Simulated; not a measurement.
Theory: DFT PBE, scalar-relativistic, plane waves, PAW. All cells share a 420 eV cutoff and Γ-centred k meshes spaced at most about 0.3 Å⁻¹ (about 0.25 or finer for metals, 2π included). No spin polarisation.

These are static total energies at zero pressure.

Two relaxed structures of Si2Cl:

A.

Space group I4/mmm (No. 139). a = 3.493 Å, b = 3.493 Å, c = 10.389 Å, α = 90.00°, β = 90.00°, γ = 90.00°
| atom | site | symmetry | x | y | z |
| --- | --- | --- | --- | --- | --- |
| Si | 4e | 4mm | 0.0000 | 0.0000 | 0.2299 |
| Cl | 2a | 4/mmm | 0.0000 | 0.0000 | 0.0000 |

B.

Space group P3m1 (No. 156). a = 3.447 Å, b = 3.447 Å, c = 7.357 Å, α = 90.00°, β = 90.00°, γ = 120.00°
```
atom  site  symmetry       x       y       z
  Si    1b       3m.  0.3333  0.6667  0.9282
  Si    1c       3m.  0.6667  0.3333  0.7387
  Cl    1b       3m.  0.3333  0.6667  0.2081
```

Question: Which would you expect to be lower, and how large is the difference?

Answer: B is lower, by 27 meV/atom. A has space group I4/mmm (No. 139), 21.1 Å³/atom and no gap on its mesh; B has space group P3m1 (No. 156), 25.2 Å³/atom and no gap. Counting Cl atoms around Si (those within 1.25 times the shortest such distance or 1.15 times the sum of covalent radii, 1.27 where that leaves under three; a plus sign parts nearer from farther groups; the shortest distance is added where it exceeds 1.18 times the sum of covalent radii; a slash parts the counts of unlike sites), A has Si 1 and B has Si 1/3+3 from 4.0 Å. A and B both hold Si–Si nets. Even the lower one lies +0.05 eV/atom against the reference forms of the elements (uncorrected), a margin that errors in the energy of the gaseous reference can exceed. Both come from invented guesses. The lowest form computed isn't among them: it has space group R-3m (No. 166), 23.9 Å³/atom and lies 141 meV/atom below the best shown.

For metals, differences of a few meV/atom aren't resolved. No dispersion correction is applied, so the spacing and binding between layers, chains or molecules are poorly described (P3m1), and this can change margins and order among such cells. In I4/mmm, P3m1 an odd number of electrons in the primitive cell allows no gap without spin; a larger cell or a magnetic state could open one. Cells relaxed within their symmetry can be saddle points. Some candidate types were left out of the draw beforehand, so a known form may be missing.
